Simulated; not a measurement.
Tubes are rolled from the relaxed GeS monolayer (P3m1, bond 2.40 Å, gap on the mesh 2.50 eV), with Ge inside where it is buckled; atoms and period are relaxed, and energies count from the flat sheet.

Theory: DFT PBEsol, scalar-relativistic, plane waves, PAW.

Cutoff 420 eV, Gaussian smearing of 0.05 eV, energies at zero smearing, symmetry of each start kept, no spin polarisation.

```
start atoms k mesh excess energy (meV/atom) period (Å) mean diameter (Å) gap on the mesh (eV) highest filled level or Fermi level under vacuum (eV)
(4,4)     16  1×1×14                      82.8       3.615               7.36                  1.98                                                   5.84
(3,3)     12  1×1×14                     155.9       3.715               5.67                  1.40                                                   5.69
```

Time and hardware: 3 timed runs behind this (PBEsol cell relaxation; inputs of 2 to 16 atoms) took 5.8 s to 2.8 min of wall time each, on 4 threads of AMD EPYC 9R45 (Zen 5) or Intel Xeon Platinum 8259CL (Skylake/Cascade Lake). The hosts were shared, and the program was a development build.
